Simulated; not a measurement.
Structure search for Si3B2C2

Level of theory: DFT PBE, scalar-relativistic, plane waves, PAW. Settings: cutoff 420 eV, Γ-centred meshes spaced at most about 0.3 Å⁻¹, and about 0.25 Å⁻¹ or finer for metals (2π included), Gaussian smearing. No spin polarisation.

The zero of energy is the elements' standard structures at the same level; no fitted shifts are applied.

These are static total energies at zero pressure. Only the structures computed here compete, so a lower one can exist. The reference form of C is held partly by dispersion forces, which this level lacks.

Invented guesses were relaxed alike, and ends that match in structure were merged. ΔE counts from the first row. Coordination counts B or Si atoms around C (for each partner element, those within 1.25 times its shortest distance or 1.15 times the sum of covalent radii, where it is the nearest in units of that sum or under 1.3). The ends were matched against large subsets of the Crystallography Open Database and the Materials Project, so a missing match doesn't prove that a structure is unreported.

```csv
#,reached from,type and space group,atoms,Å³/atom,coordination,ΔE (meV/atom),gap on mesh (eV),in databases
1,a cell proposed by chemical analogy,I-4m2 (No. 119),14,10.5,C 4,0,0.00,no match
2,a cell proposed by chemical analogy,Immm (No. 71),7,11.5,C 3,367,0.00,no match
3,random cell,Immm (No. 71),7,10.5,C 4,533,0.00,no match
```

The lowest: Space group I-4m2 (No. 119), tetragonal, a = 3.127 Å, c = 30.197 Å. Si on a site of symmetry 2mm is surrounded by 2 C at 1.91 Å and 2 B at 2.06 Å; Si on a site of symmetry -4m2 is surrounded by 4 B at 2.05 Å; around Si on a second site of symmetry 2mm lie 4 C at 1.90 Å; B on its first site is surrounded by 2 B at 1.65 Å and 2 Si at 2.06 Å; C on its first site is surrounded by 4 Si at 1.90–1.91 Å; 3 more sites not described. Its energy over the elements is +0.06 eV/atom. The separate elements lie lower, so it is unstable against them. An observed structure of this formula, if there is one, may be missing.

```xyz
14
Lattice="-1.5634 1.5634 15.0983 1.5634 -1.5634 15.0983 1.5634 1.5634 -15.0983" Properties=species:S:1:pos:R:3 pbc="T T T"
Si    0.0000    0.0000    4.3545
Si    1.5634    0.0000    7.5491
Si    0.0000    0.0000   25.8421
Si    0.0000    0.0000   12.9221
Si    0.0000    0.0000   17.2745
Si    0.0000    0.0000    0.0000
B     0.0000    1.5634    5.6910
B     0.0000    0.0000   21.3161
B     0.0000    1.5634    9.4073
B     0.0000    0.0000    8.8805
C     1.5634    0.0000   11.8395
C     0.0000    1.5634    1.0878
C     0.0000    1.5634   14.0105
C     1.5634    0.0000    3.2588
```

The second: Space group Immm (No. 71), orthorhombic, a = 2.781 Å, b = 3.735 Å, c = 15.494 Å. Si on a site of symmetry mm2 is surrounded by 1 C at 1.88 Å and 4 Si at 2.49 Å; Si on a site of symmetry mmm has 4 C at 2.44 Å, 8 B at 2.48 Å and 2 Si at 2.78 Å; B has 2 C at 1.56 Å, 1 B at 1.71 Å and 4 Si at 2.48 Å; C has 2 B at 1.56 Å, 1 Si at 1.88 Å and 2 Si at 2.44 Å. Counting B or Si atoms around C, the first has C 4 and the second has C 3. The first holds B–B chains (shortest 1.65 Å); the second holds Si–Si nets (shortest 2.49 Å) and B–B pairs (shortest 1.71 Å). Cells relaxed within their symmetry can be saddle points.

```cif
data_structure
_symmetry_space_group_name_H-M 'Immm'
_symmetry_Int_Tables_number 71
_cell_length_a 2.7807
_cell_length_b 3.7354
_cell_length_c 15.4942
_cell_angle_alpha 90.000
_cell_angle_beta 90.000
_cell_angle_gamma 90.000
_cell_volume 160.94
loop_
_atom_site_label
_atom_site_type_symbol
_atom_site_symmetry_multiplicity
_atom_site_Wyckoff_symbol
_atom_site_fract_x
_atom_site_fract_y
_atom_site_fract_z
_atom_site_occupancy
Si1 Si 4 i 0.00000 0.00000 0.72192 1
Si2 Si 2 b 0.50000 0.00000 0.00000 1
B1 B 4 j 0.00000 0.50000 0.94477 1
C1 C 4 i 0.50000 0.50000 0.89913 1
```

Some candidate types were left out of the draw beforehand, so a known form may be missing.
